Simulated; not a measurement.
Charge transition levels of an added F started as a split pair with a F atom in rocksalt LiF

Supercell of 65 atoms (a = 8.015 Å, b = 8.015 Å, c = 8.015 Å, α = 90.00°, β = 90.00°, γ = 90.00°), the single k point (¼, ¼, ¼) without its symmetry partners, the program with PAW and plane waves, without spin–orbit coupling. Each charge state was relaxed with PBEsol; other functionals are single points on PBEsol atoms unless said otherwise; where several starts ran, each row takes the lowest. The valence top and gap of the host come from its small cell on a dense mesh, with the band extrema sought between the mesh points, lined up by the mean potential. Energies hold the monopole and alignment terms (assumed dielectric constant 9.0) and put the Fermi level at the host's valence top.

PBEsol (host gap 9.05 eV):

```tsv
charge	energy less that of q = +1 (eV)	moment (μB)	nearest atoms to the placed atom or the middle of the vacant sites (Å)
+1	0.000	0 (no spin)	F 1.70, F 1.70, Li 1.82, Li 1.82, F 2.49, F 2.49
0	0.613	1.0	Li 1.80, Li 1.82, Li 1.82, F 1.83, F 2.32, F 2.32
−1	3.035	0 (no spin)	Li 1.74, Li 1.75, Li 1.75, Li 2.06, F 2.22, F 2.33
```

(1) Where do the PBEsol transition levels lie? A level (q/q′) is [E(q′) − E(q)]/(q − q′).

HSE06 (atoms relaxed with HSE06) (host gap 11.54 eV):

```
charge  energy less that of q = +1 (eV)  moment (μB)  nearest atoms to the placed atom or the middle of the vacant sites (Å)
    +1                            0.000  0 (no spin)                        F 1.65, F 1.65, Li 1.84, Li 1.84, F 2.49, F 2.49
     0                            1.376          1.0                       F 1.77, Li 1.81, Li 1.83, Li 1.83, F 2.34, F 2.34
    −1                            5.024  0 (no spin)                      Li 1.74, Li 1.74, Li 1.75, Li 1.98, F 2.22, F 2.31
```

(2) Where do the HSE06 (atoms relaxed with HSE06) transition levels lie? A level (q/q′) is [E(q′) − E(q)]/(q − q′).

HSE06 (host gap 11.54 eV):

```tsv
charge	energy less that of q = +1 (eV)	moment (μB)	nearest atoms to the placed atom or the middle of the vacant sites (Å)
+1	0.000	0 (no spin)	F 1.62, Li 1.82, Li 1.83, F 2.00, Li 2.28, Li 2.30
0	1.174	1.0	Li 1.81, Li 1.81, Li 1.82, F 1.82, F 2.33, F 2.33
−1	4.790	0 (no spin)	Li 1.74, Li 1.75, Li 1.75, Li 2.06, F 2.22, F 2.33
```

(3) Where do the HSE06 transition levels lie? A level (q/q′) is [E(q′) − E(q)]/(q − q′).

r²SCAN (host gap 10.20 eV):

```
charge  energy less that of q = +1 (eV)  moment (μB)  nearest atoms to the placed atom or the middle of the vacant sites (Å)
    +1                            0.000  0 (no spin)                      F 1.62, Li 1.82, Li 1.83, F 2.00, Li 2.28, Li 2.30
     0                            0.538          1.0                       Li 1.81, Li 1.81, Li 1.82, F 1.82, F 2.33, F 2.33
    −1                            3.289  0 (no spin)                      Li 1.74, Li 1.75, Li 1.75, Li 2.06, F 2.22, F 2.33
```

(4) Where do the r²SCAN transition levels lie? A level (q/q′) is [E(q′) − E(q)]/(q − q′).

(5) By HSE06 the formation energies against the elements at the valence top are 1.09 eV (q = +1), 2.26 eV (q = 0), 5.87 eV (q = −1). Which of these states is stable with the Fermi level 2.88 eV above the valence top?

Semilocal functionals tend to spread a hole or an electron that a hybrid traps, and a hybrid on PBEsol atoms lacks the distortion that traps it.

Each state relaxed from few starts and may have missed a lower structure; the structure can change with the charge, also beyond the atoms listed.

Results:

(1) Among the charges computed, from the valence top: (+1/0) at 0.61 eV; (0/−1) at 2.42 eV.

(2) Among the charges computed, from the valence top: (+1/0) at 1.38 eV; (0/−1) at 3.65 eV.

(3) Among the charges computed, from the valence top: (+1/0) at 1.17 eV; (0/−1) at 3.62 eV.

(4) Among the charges computed, from the valence top: (+1/0) at 0.54 eV; (0/−1) at 2.75 eV.

(5) E(q) + q·E_F gives 3.97 eV (q = +1), 2.26 eV (q = 0), 2.99 eV (q = −1), so q = 0.

Every method gives the added fluorine a neutral window between its positive and negative states, with both levels in the lower third of the gap. The distances suggest that the cause is a change in F–F bonding. The neutral state resembles an H centre, a F₂⁻-like pair whose unpaired electron occupies a σ* orbital. A further electron would fill that orbital and cancel the bond, which fits the loss of short F–F contacts at q = −1, leaving an essentially ionic fluoride interstitial. Removing an electron instead lets the fluorine bind two lattice fluorides, probably as a trifluoride-like unit. This is nearly symmetric in the relaxed PBEsol and HSE06 structures, but has one short and one weak contact in the structure used for the HSE06 and r²SCAN single points.

The hybrid places both levels higher, probably in part because it lowers the F 2p valence top. The choice matters: at the Fermi level of 2.88 eV, HSE06 favours the neutral state, whereas PBEsol and r²SCAN would favour the negative one. An open-shell positive state remains untested.

Wall times: PBEsol single point (5 runs), 0.3 to 11 s each on 7 to 8 threads, plus one NVIDIA GB300 GPU for one of the runs; r2SCAN single point (8 runs), 0.4 to 18 s each on 2 to 8 threads, plus one NVIDIA GB300 or H100 GPU for 3 of the runs; PBEsol relaxation (3 runs, 65 atoms), 8.5 to 20 s each on one NVIDIA GB300 or H100 GPU, with 2 to 8 threads; HSE06 relaxation (5 runs, 64 to 65 atoms), 12 to 77 s each on 7 to 8 threads, plus one NVIDIA GB300 GPU for 3 of the runs; HSE06 single point (8 runs), 4.6 s to 2.1 min each on 2 to 8 threads, plus one NVIDIA GB300 or H100 GPU for 3 of the runs. They ran on 2 to 8 threads of various AMD EPYC and Arm Neoverse processors (where recorded), plus one NVIDIA GB300 or H100 GPU for 13 of the runs. This isn't a like-for-like benchmark. Some machines were shared, so the times are rough. The program was a development build.
